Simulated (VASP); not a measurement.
# MgO: convergence, mode Grüneisen parameters at the zone centre

MgO, Fm-3m (no. 225), 2 atoms in the cell. PBE, mode Grueneisen parameters; PAW potentials Mg, O (PBE set). VASP 6.6.1.

Wanted: mode Grüneisen parameters within 0.05.

Geometry: relaxed with this functional.

The series start from Volume step (share): 0.01; Plane-wave cutoff (eV): 520; k mesh: 8x8x8; SCF threshold (eV): 1e-7; Precision mode: Accurate. Each series keeps the choices made before it, and each single choice may use up half of a tolerance. Times cover all steps of a run.

## Volume step (share)

| Volume step (share) | Mode Grüneisen parameters, largest deviation | Time (s) |
|---|---|---|
| 0.01 | 0.000 | 24 |
| 0.003 | 0.001 | 24 |
| 0.03 | 0.002 | 23 |
| 0.06 | 0.001 | 24 |

Chosen: 0.01; no other choice that stays within half of the tolerance saves 30 % of the time.

## Plane-wave cutoff (eV)

| Plane-wave cutoff (eV) | Mode Grüneisen parameters, largest deviation | Time (s) |
|---|---|---|
| 400 | 0.021 | 20 |
| 460 | 0.017 | 23 |
| 520 | 0.013 | 24 |
| 600 | 0.009 | 24 |
| 720 (reference) | 0.000 | 41 |

Chosen: 400, the loosest value from which every tighter one stays within half of the tolerance.

## k mesh

| k mesh | Mode Grüneisen parameters, largest deviation | Time (s) |
|---|---|---|
| 6x6x6 | 0.001 | 16 |
| 8x8x8 | 0.004 | 20 |
| 10x10x10 | 0.001 | 25 |
| 12x12x12 (reference) | 0.000 | 32 |

Chosen: 6x6x6.

## SCF threshold (eV)

| SCF threshold (eV) | Mode Grüneisen parameters, largest deviation | Time (s) |
|---|---|---|
| 0.0001 | 0.033 | 9.6 |
| 1e-5 | 0.026 | 12 |
| 1e-6 | 0.004 | 14 |
| 1e-7 | 0.009 | 16 |
| 1e-8 (reference) | 0.000 | 18 |

Chosen: 1e-6.

## Precision mode

| Precision mode | Mode Grüneisen parameters, largest deviation | Time (s) |
|---|---|---|
| Accurate | 0.000 | 14 |
| Normal | 0.003 | 10 |
| Single | 0.032 | 12 |

Chosen: Accurate.

## All choices together

| Input | Mode Grüneisen parameters, largest deviation | Time (s) |
|---|---|---|
| program defaults, k mesh 6x6x6 (naive) | 0.021 | 5.1 |
| chosen settings | 0.016 | 14 |
| reference settings throughout | 0.000 | 88 |

The tolerance is met.

Values of the reference run: Mode Grüneisen parameters: 2.512, 2.512, 2.512.

## The input

INCAR:
```
SYSTEM = MgO
PREC = Accurate
ENCUT = 400
EDIFF = 1E-6
ISMEAR = 0
SIGMA = 0.02
LREAL = .FALSE.
LASPH = .TRUE.
ALGO = Normal
NELM = 120
LWAVE = .FALSE.
LCHARG = .FALSE.
GGA = PE
KPAR = 2
IBRION = 6
NFREE = 2
POTIM = 0.015
NSW = 1
ISIF = 2
```

KPOINTS:
```
Automatic mesh
0
Gamma
  6 6 6
  0 0 0
```

POSCAR.step1:
```
MgO
 1.0000000000000000
     0.0000000000000000    2.1153065114321508    2.1153065114321508
     2.1153065114321508    0.0000000000000000    2.1153065114321508
     2.1153065114321508    2.1153065114321508    0.0000000000000000
 Mg  O
   1   1
Direct
  0.0000000000000000  0.0000000000000000 -0.0000000000000000
  0.5000000000000000  0.5000000000000000  0.5000000000000000
```

POSCAR.step2:
```
MgO
 1.0000000000000000
     0.0000000000000000    2.1224049086302021    2.1224049086302021
     2.1224049086302021    0.0000000000000000    2.1224049086302021
     2.1224049086302021    2.1224049086302021    0.0000000000000000
 Mg  O
   1   1
Direct
  0.0000000000000000  0.0000000000000000 -0.0000000000000000
  0.5000000000000000  0.5000000000000000  0.5000000000000000
```

POSCAR.step3:
```
MgO
 1.0000000000000000
     0.0000000000000000    2.1294561395277936    2.1294561395277936
     2.1294561395277936    0.0000000000000000    2.1294561395277936
     2.1294561395277936    2.1294561395277936    0.0000000000000000
 Mg  O
   1   1
Direct
  0.0000000000000000  0.0000000000000000 -0.0000000000000000
  0.5000000000000000  0.5000000000000000  0.5000000000000000
```

Commands (each step's output is kept before the next begins):
```
cat potpaw_PBE.64/Mg/POTCAR potpaw_PBE.64/O/POTCAR > POTCAR
cp POSCAR.step1 POSCAR
mpirun -np 2 vasp_std > vasp.out
rm WAVECAR CHG
cp POSCAR.step2 POSCAR
mpirun -np 2 vasp_std > vasp.out
rm WAVECAR CHG
cp POSCAR.step3 POSCAR
mpirun -np 2 vasp_std > vasp.out
```

The naive input happens to agree within the tolerance here, in 5.1 s.

Limits: the long-range field of polar modes isn't in these frequencies, so the longitudinal modes come out as transverse ones; the cell was relaxed beforehand at a higher cutoff and on a dense mesh; whether these settings would do for relaxing it wasn't tried.

The chosen input took VASP 6.6.1 14 s on 2 cores (Intel Xeon 6975P-C (Granite Rapids)), a shared host.
